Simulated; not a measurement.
Theory: DFT PBE, scalar-relativistic, plane waves, PAW. Settings: cutoff 420 eV, Γ-centred meshes spaced at most about 0.3 Å⁻¹, and about 0.25 Å⁻¹ or finer for metals (2π included), Gaussian smearing. No spin polarisation.

All energies are static (0 K, no zero-point motion).

Task: Which of these relaxed structures of Sc2GaSbAs2 is the lowest in energy?
A.

```
CELL_PARAMETERS angstrom
4.72694 0.00000 0.00000
0.00000 4.72694 0.00000
0.00000 0.00000 6.11562
ATOMIC_POSITIONS crystal
Sc 0.50000 0.00000 0.99871
Sc 0.00000 0.50000 0.99871
Ga 0.00000 0.00000 0.68238
Sb 0.50000 0.50000 0.30167
As 0.50000 0.50000 0.75353
As 0.00000 0.00000 0.26501
```

B.

```
CELL_PARAMETERS angstrom
4.43649 0.00000 0.00000
0.00000 4.43649 0.00000
0.00000 0.00000 8.11661
ATOMIC_POSITIONS crystal
Sc 0.00000 0.50000 0.00000
Sc 0.50000 0.00000 0.00000
Ga 0.00000 0.00000 0.50000
Sb 0.50000 0.50000 0.50000
As 0.00000 0.00000 0.19281
As 0.00000 0.00000 0.80719
```

C.

```
CELL_PARAMETERS angstrom
-2.62624 2.62624 5.58646
2.62624 -2.62624 5.58646
2.62624 2.62624 -5.58646
ATOMIC_POSITIONS crystal
Sc 0.75000 0.25000 0.50000
Sc 0.25000 0.75000 0.50000
Ga 0.00000 0.00000 0.00000
Sb 0.50000 0.50000 0.00000
As 0.22594 0.22594 0.00000
As 0.77406 0.77406 0.00000
```

Result: C. The next of these, A, lies 18 meV/atom higher. Forms: C I4/mmm; A P4mm; B P4/mmm. Counting As or Sb atoms around Ga and Sc (for each partner element, those within 1.25 times its shortest distance or 1.15 times the sum of covalent radii, where it is the nearest in units of that sum or under 1.3; a plus sign parts groups by distance over the sum of covalent radii): C has Sc 4+4, Ga 2; A has Sc 6, Ga 1; B has Sc 4, Ga 2+4. All come from invented guesses. The lowest form computed isn't among them: it has space group P-4m2 (No. 115), 21.0 Å³/atom and lies 208 meV/atom below the best shown.

For metals, differences of a few meV/atom aren't resolved. These runs have no spin–orbit coupling, which can matter for Sb. Cells relaxed within their symmetry can be saddle points. Some candidate types were left out of the draw beforehand, so a known form may be missing.
